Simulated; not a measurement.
Input

```yaml
crystal:
  lattice:
    - [0.0, 1.8471982803, 1.8471982803]
    - [1.8471982803, 0.0, 1.8471982803]
    - [1.8471982803, 1.8471982803, 0.0]
  atoms:
    - { symbol: V, position: [0.0, 0.0, 0.0] }
hamiltonian:
  xc: blyp
  pseudopotentials:
    kind: paw
    paw:
      V: "pseudopotentials/V.paw"
basis:
  ecutwfc: 420
  fft_grid_basis: typed
kpoints:
  mp_grid: { grid: [16, 16, 16], shift: [0, 0, 0] }
magnetization:
  spin_polarized: false
scf:
  occupations: { method: fermi_dirac, width: 0.1 }
  lower_state_search: "off"
output:
  stress: true
```

Terminal output

```
Engine: dft, x86_64-unknown-linux-gnu
Pseudopotentials: kind: paw
Pseudopotential: V, paw, valence charge 13, recommended cutoff 420 eV (normal) 
Functional definition: BLYP
  parameter beta = 0.0042
  parameter a = 0.04918
  parameter b = 0.132
  parameter c = 0.2533
  parameter d = 0.349
  exchange = b88_x(beta = beta)
  correlation = lyp_c(a = a, b = b, c = c, d = d)
Crystal: 1 atoms, lattice volume = 12.606 Å³
Basis set: ecut = 420 eV, 259 PW (Γ), exchange–correlation on 36×36×36 points (8 copies of the dense FFT grid, shifted against one another)
Bands: 11, of which v1, the nominal top of the filled ones, is band 7 counted from 1 (6 counted from 0)
Symmetry: 48 space group operations
Space group: Fm-3m (ITA 225), of the structure as read, at distance tolerance 2.3e-5 Å
k-points: 145 of 4096
Non-local potential: V, projectors of the file, l = 0: 3, l = 1: 2, l = 2: 3, l = 3: 1
PAW form: soft (Blöchl's): semilocal exchange-correlation on the pseudo side does not see the compensation charge
PAW frozen core: V, regenerated for the run's functional, and the local potential with it (the file was generated under x = pbe(κ = 0.804, μ = 0.2195149727645171), c = pbe(β = 0.06672455060314922))
PAW one-centre angular grid: V, 590 points (default); XC on 64 Gauss nodes
Initial density: superposition of atomic densities (neutral atoms: chi_scale 0, normalization atom), corrected by the library's trained network
Initial wavefunctions: pseudopotential atomic-orbital guess
Functional: x = b88, c = lyp
SCF iter   1: F=—  HF=-2918.610513 eV  |F-HF|=—  |Δ(HF+E_count)|=         —  Δρ=2.21e-2  dr2=5.28e-2  ethr=1.77e-3  ⟨swp⟩=4.1  Hψ=7971  notcnv=0
SCF iter   2: F=—  HF=-2918.598217 eV  |F-HF|=—  |Δ(HF+E_count)|=   1.23e-2  Δρ=9.39e-3  dr2=6.74e-3  ethr=4.06e-4  ⟨swp⟩=3.0  Hψ=4203  notcnv=0  defer=2
SCF iter   3: F=—  HF=-2918.595754 eV  |F-HF|=—  |Δ(HF+E_count)|=   2.46e-3  Δρ=1.88e-3  dr2=1.97e-4  ethr=5.18e-5  ⟨swp⟩=2.8  Hψ=3115  notcnv=0  defer=2
SCF iter   4: F=—  HF=-2918.595870 eV  |F-HF|=—  |Δ(HF+E_count)|=   1.16e-4  Δρ=1.60e-4  dr2=8.06e-7  ethr=1.51e-6  ⟨swp⟩=2.1  Hψ=2036  notcnv=0  defer=2
SCF iter   5: F=—  HF=-2918.595869 eV  |F-HF|=—  |Δ(HF+E_count)|=   6.82e-7  Δρ=2.75e-5  dr2=3.25e-8  ethr=6.20e-9  ⟨swp⟩=2.8  Hψ=2614  notcnv=0  defer=2
SCF iter   6: F=-2918.595869 eV  HF=-2918.595869 eV  |F-HF|=6.82e-12  |Δ(HF+E_count)|=   5.99e-8  Δρ=1.65e-6  dr2=1.71e-10  ethr=2.50e-10  ⟨swp⟩=1.5  Hψ=5094  notcnv=0
SCF 1 converged in 6 iterations: F = -2918.595869 eV  dr2 = 1.71e-10
SCF converged after 6 iterations
Free energy (F): -2918.595869 eV
Harris-Foulkes:  -2918.595869 eV  (|F-HF|=6.82e-12)
Internal energy: -2918.541094 eV  (E = F + TS)
E sigma→0 (E₀):  -2918.568482 eV
Entropy (-TS):   -0.054775 eV (-54.775 meV/atom)
Fermi energy:    18.681672 eV
--- Per-component energies (eV) ---
  E_band       = -119.742706
  E_kinetic    = 339.102564
  E_local      = -851.123397  (includes V_loc(G=0)·N_el)
  E_nonlocal   = -44.367187
  E_hartree    = 399.351804
  E_xc         = -129.108833
  E_vxc        = -163.417649  (∫ρ·V_xc dr)
  E_paw        = -1122.362366  (= ΣΔE_a)
  E_vpaw       = -198.640431  (= ΣTr[D̂ρ^β])
  E_aug_tail   = 0.000249  (compensation charges beyond the density's cutoff)
  E_ewald      = -1510.049810
  E_core_change = 0.015883  (= ΣΔE_core)
  E_smearing   = -0.054775  (= −TS)
  E_closure    = 0.000000  (closes the sum)
  Σ components = -2918.595869   (vs F -2918.595869, Δ=0.00e0)
--- Stress (GPa, compression-positive) ---
       26.448257       0.000000      -0.000000
        0.000000      26.448257       0.000000
        0.000000      -0.000000      26.448257
  P = ⅓ Tr σ = 26.4483 GPa (264.483 kbar)
```

Run time: the BLYP equation of state behind this took 1 s of wall time on 2 threads (processor not recorded). The program was a development build.
